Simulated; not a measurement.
Could InGaAsP exist in this structure?

Plane-wave DFT with scalar-relativistic PAW potentials. The crystal relaxes under PBE to R3m with a = 4.130 Å, c = 20.410 Å, 25.12 Å³/atom. No spin polarisation. The structure is a made-up candidate, not known to be the stable one.

```
In Ga P As
1.0
     2.06495    1.19220    6.80343
    -2.06495    1.19220    6.80343
     0.00000   -2.38439    6.80343
In Ga P As
1 1 1 1
Direct
  0.49676 0.49676 0.49676
  0.00208 0.00208 0.00208
  0.37041 0.37041 0.37041
  0.88075 0.88075 0.88075
```

**Question.** Test it against the elements, against displacements at the zone centre and against strain.

**Answer.**
- Energy over the elements: -0.254 eV/atom (PBE, standard states in the same functional, gases uncorrected)
- Optical modes at Γ: all 9 real, 54 to 314 cm⁻¹ (PBEsol, no gap at this level, so no LO-TO term)
- Least eigenvalue of the elastic tensor: 23 GPa (PBE, smearing 0.15 eV on a cell relaxed with it; where the run has no gap this value hangs on mesh and smearing)

It passes all three tests. So it is a local minimum against everything tried and bound against the elements. Modes at other wave vectors, other structures and decomposition into other compounds weren't tested here. The modes and the tensor belong to cells relaxed at their own level (25.13 Å³/atom for the tensor), not to the cell shown.

Cost: 3 runs of about 89 core-minutes in all, on Intel Xeon Platinum 8488C (Sapphire Rapids), Intel Xeon Platinum 8259CL (Skylake/Cascade Lake) (shared hosts).